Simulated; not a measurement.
**LuAg, a known structure type with other elements, at an estimated volume**

```
Lu Ag
1.0
     3.48061    0.00000    0.00000
     0.00000    3.48061    0.00000
     0.00000    0.00000    3.48061
Lu Ag
1 1
Direct
  0.50000 0.50000 0.50000
  0.00000 0.00000 0.00000
```

The numbers come from plane-wave PAW DFT: r2SCAN, no spin polarisation, 500 eV, 10×10×10 Γ-centred k points, fermi-dirac occupations (width 0.1 eV). Nothing was relaxed.

(1) Is the cell too large or too small?

(2) Give the Bader charges.

(3) What happens at the Fermi level?

(4) Is it stable against the elements?

(5) What do density and ELF say about some of the short contacts?

Origin: a known structure type with other elements, at an estimated volume, so it need not be a known compound.

Results:

(1) The pressure is 4.5 GPa (compression positive), so with the atoms held at these fractions the cell would first expand.

(2) Bader charges in e: Lu +1.52, Ag -1.52. In the mean Lu gives up most and Ag takes most.

(3) It is a metal, with about 1 states/eV a cell as the mean within 0.25 eV of the Fermi level, mostly Lu d (67 %).

(4) -0.31 eV an atom against the elements' usual phases (free molecules for gases, crystals otherwise, with no correction for O₂ or N₂), so it is bound against them; other compounds may still compete. Relaxing would lower it.

(5) Lu–Ag at 3.01 Å: least valence density 0.19 e/Å³ and ELF 0.17 there. Lu–Lu at 3.48 Å: least valence density 0.09 e/Å³ and ELF 0.11 there. Ag–Ag at 3.48 Å: least valence density 0.15 e/Å³ and ELF 0.36 there. Both are smooth PAW fields, read partly inside the augmentation spheres.

Cost: the run behind this (2 atoms in its input) took 28 s of wall time on one thread (processor not recorded). The program was a development build.
